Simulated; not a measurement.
**CdGa2Se4 (element-swapped structure): how the settings move a single-point run**

How sensitive is a single-point run of CdGa2Se4 (element-swapped structure) to its settings? A reference run comes first, then four runs with altered input.

Program: an electronic-structure code. Level of theory: reference: DFT r2SCAN, plane waves, PAW, scalar-relativistic, no spin polarisation. These are calculated values, not measurements.

**1. The system as given**

It takes space group I-4 (No. 82, tetragonal). Conventional cell: a = 5.730 Å, b = 5.730 Å, c = 11.107 Å, α = 90.00°, β = 90.00°, γ = 90.00°. Cd (site symmetry -4) has 4 Se at 2.62 Å as nearest neighbours. Around Ga (site symmetry -4) lie 4 Se at 2.43 Å. Ga (site symmetry -4) has 4 Se at 2.42 Å as nearest neighbours. Around Se (site symmetry 1) lie 2 Ga at 2.42 to 2.43 Å and 1 Cd at 2.62 Å.

Structure file:

```
Cd Ga Se
1.0
     0.00000    5.73023    0.00000
     5.73023    0.00000    0.00000
     2.86512    2.86512   -5.55342
Cd Ga Se
1 2 4
Direct
  0.00000 0.00000 0.00000
  0.75000 0.25000 0.50000
  0.50000 0.50000 0.00000
  0.39500 0.40500 0.73000
  0.59500 0.12500 0.27000
  0.87500 0.86500 0.73000
  0.13500 0.60500 0.27000
```

**2. The reference run**

The input, input.yaml:

```yaml
crystal:
  lattice:
    - [0.0, 5.730232, 0.0]
    - [5.730232, 0.0, 0.0]
    - [2.865116, 2.865116, -5.553425]
  atoms:
    - { symbol: Cd, position: [0.0, 0.0, 0.0] }
    - { symbol: Ga, position: [0.75, 0.25, 0.5] }
    - { symbol: Ga, position: [0.5, 0.5, 0.0] }
    - { symbol: Se, position: [0.395, 0.405, 0.73] }
    - { symbol: Se, position: [0.595, 0.125, 0.27] }
    - { symbol: Se, position: [0.875, 0.865, 0.73] }
    - { symbol: Se, position: [0.135, 0.605, 0.27] }
  symmetry: { tolerance: 0.0003 }
kpoints:
  mp_grid: { grid: [4, 4, 4], shift: [0, 0, 0] }
magnetization:
  spin_polarized: false
scf:
  occupations: { method: gaussian, width: 0.0202 }
hamiltonian:
  pseudopotentials: { kind: paw }
  xc: r2scan
basis:
  ecutwfc: 500
output:
  forces: true
  stress: true
  eigenvalues: true
```

Run with:

```sh
> dft run input.yaml --threads 1 --pin off --max-ram 2560MiB --backend cpu --events-out ev --progress --plain --runs-dir out
```

**3. Changed: pseudopotentials.kind nc, xc revpbe**

input.yaml: that of step 2 with these lines changed.

```diff
@@ -21,4 +21,4 @@
 hamiltonian:
-  pseudopotentials: { kind: paw }
-  xc: r2scan
+  pseudopotentials: { kind: nc }
+  xc: revpbe
 basis:
@@ -29 +29,5 @@
   eigenvalues: true
+  write_density: true
+  write_potential: true
+  elf: true
+  volumetric_format: npy
```

**4. Changed: mixing.algorithm msr1, mixing.beta 0.05, dr2_threshold 1.0e-09**

input.yaml: that of step 2 with these lines changed.

```diff
@@ -20,2 +20,4 @@
   occupations: { method: gaussian, width: 0.0202 }
+  mixing: { algorithm: msr1, beta: 0.05 }
+  convergence: { dr2_threshold: 1.0e-09 }
 hamiltonian:
@@ -29 +31,5 @@
   eigenvalues: true
+  write_density: true
+  write_potential: true
+  elf: true
+  volumetric_format: npy
```

**5. Changing settings: ecutwfc 14.7 Ry**

input.yaml: that of step 2 with these lines changed.

```diff
@@ -24,3 +24,3 @@
 basis:
-  ecutwfc: 500
+  ecutwfc: "14.7 Ry"
 output:
```

**6. Changed: dr2_threshold 1.0e-11**

input.yaml: that of step 2 with these lines changed.

```diff
@@ -20,2 +20,3 @@
   occupations: { method: gaussian, width: 0.0202 }
+  convergence: { dr2_threshold: 1.0e-11 }
 hamiltonian:
@@ -29 +30,5 @@
   eigenvalues: true
+  write_density: true
+  write_potential: true
+  elf: true
+  volumetric_format: npy
```

**Question.** What will these runs give? Wanted: for each run, ending; energy change; pressure; gap; force.

**Answer**, as computed:

```tsv
run	ending	energy change	pressure (GPa)	gap (eV)	force (eV/Å)	cycles	time
reference	converged	0	0.3	1.93	0.26	8	40 s
1: pseudopotentials.kind nc, xc revpbe	converged	not comparable	2.5	1.18	0.39	9	26 s
2: mixing.algorithm msr1, mixing.beta 0.05, dr2_threshold 1.0e-09	converged	0.0 meV/atom	0.3	1.93	0.26	11	59 s
3: ecutwfc 14.7 Ry	converged	+6.11 eV/atom	0.0	1.80	0.45	8	12 s
4: dr2_threshold 1.0e-11	converged	0.0 meV/atom	0.3	1.93	0.26	12	62 s
```

Times don't compare one to one where runs were asked for different outputs or read a saved state (see the inputs); cycles may leave out searches for a lower state.

Residual by cycle in the longest SCF loop of each run; runs are numbered as in the table. The quantity is the density residual dr2, in eV.

```tsv
cycle	reference	run 1	run 2	run 3	run 4
1	0.0447	102	0.0447	3.41	0.0447
2	0.0108	21.8	0.0431	0.295	0.0108
3	0.00222	0.0944	0.00308	0.0972	0.00222
4	1.1e-4	0.00516	0.00132	0.00345	1.1e-4
5	2.1e-5	0.00104	1.4e-4	1.4e-4	2.1e-5
6	1.5e-6	7.6e-5	2.6e-5	1.5e-5	1.5e-6
7	1.8e-7	5.5e-6	1.0e-6	6.1e-7	1.8e-7
8	1.5e-8	3.2e-7	2.2e-7	3.6e-8	1.5e-8
9	-	2.4e-8	5.1e-8	-	1.9e-9
10	-	-	3.7e-9	-	4.7e-10
11	-	-	4.3e-10	-	2.3e-11
12	-	-	-	-	3.1e-12
```

What this shows: Of the converged runs whose energies compare with the reference's, «ecutwfc 14.7 Ry» moves the energy most (+6.11 eV/atom). Runs 1 and 3 ran under the cutoff that the potentials recommend, as the log warns, so basis error is mixed into their values, and swamps them where the cutoff is far short.

Caveats on the reference run: the structure is made up and not relaxed.

The gaps are Kohn-Sham values of a semilocal functional, not quasiparticle or optical gaps. Such gaps usually fall short of the measured ones.

Timing: 5 timed runs behind this (inputs of 7 atoms) needed 12 to 62 s of wall time each (median 40 s), on one thread of Arm Neoverse V1. The hosts were shared with other jobs. The program was a development build.
